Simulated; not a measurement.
All numbers below come from DFT PBE, scalar-relativistic, plane waves, PAW. All cells share a 420 eV cutoff and Γ-centred k meshes spaced about 0.3 Å⁻¹ or finer (0.25 for metals, 2π included). No spin polarisation.

Relaxed structures of Zr5Cl, with energies over the first row. Coordination counts Zr atoms around Cl (those within 1.25 times the shortest such distance or 1.15 times the sum of covalent radii).

| # | form | sites | V (Å³/atom) | coordination | ΔE (meV/atom) |
| --- | --- | --- | --- | --- | --- |
| 1 | P-6m2 | Zr 2h, 2g, 1d; Cl 1a | 21.9 | Cl 6 | 0 |
| 2 | P4/mmm | Zr 2h, 2g, 1d; Cl 1a | 22.4 | Cl 8 | 118 |

A further structure, relaxed alike:

Space group P-3m1 (No. 164). a = 3.244 Å, b = 3.244 Å, c = 14.616 Å, α = 90.00°, β = 90.00°, γ = 120.00°
```csv
atom,site,symmetry,x,y,z
Zr,2d,3m.,0.3333,0.6667,0.1496
Zr,2d,3m.,0.6667,0.3333,0.3230
Zr,1b,-3m.,0.0000,0.0000,0.5000
Cl,1a,-3m.,0.0000,0.0000,0.0000
```

Question: Where does it fall in the ranking, and at what energy?

Answer: It falls between rows 1 and 2, 62 meV/atom above row 1, with space group P-3m1 (No. 164) and 22.2 Å³/atom. Counting Zr atoms around Cl, this cell and row 1 both have Cl 6. Zr on a site of symmetry 3m is surrounded by 3 Cl at 2.88 Å and 9 Zr at 3.15–3.24 Å; Zr on a second site of symmetry 3m is surrounded by 12 Zr at 3.15–3.24 Å; Zr on a site of symmetry -3m has 12 Zr at 3.19–3.24 Å; Cl has 6 Zr at 2.88 Å and 6 Cl at 3.24 Å.

Trial moments fell under 0.15 μB along the way in P-6m2, P-3m1 and P4/mmm; another start might hold them. With atoms moved at random, row 1 came back. Row 2 and the further cell had no clear such test and can be saddle points.

Wall-clock times, where recorded: PBE single point (3 runs, 6 atoms), 28 to 41 s each on one thread; PBE cell relaxation (3 runs, 6 atoms), 52 s to 2.8 min each on one thread; PBE phonon run, 18 min on 3 threads. They ran on Intel Xeon at 2.5 GHz (Skylake/Cascade Lake). The times give a sense of scale, and aren't a controlled comparison. The hosts were shared, so the times are rough. The program was a development build.
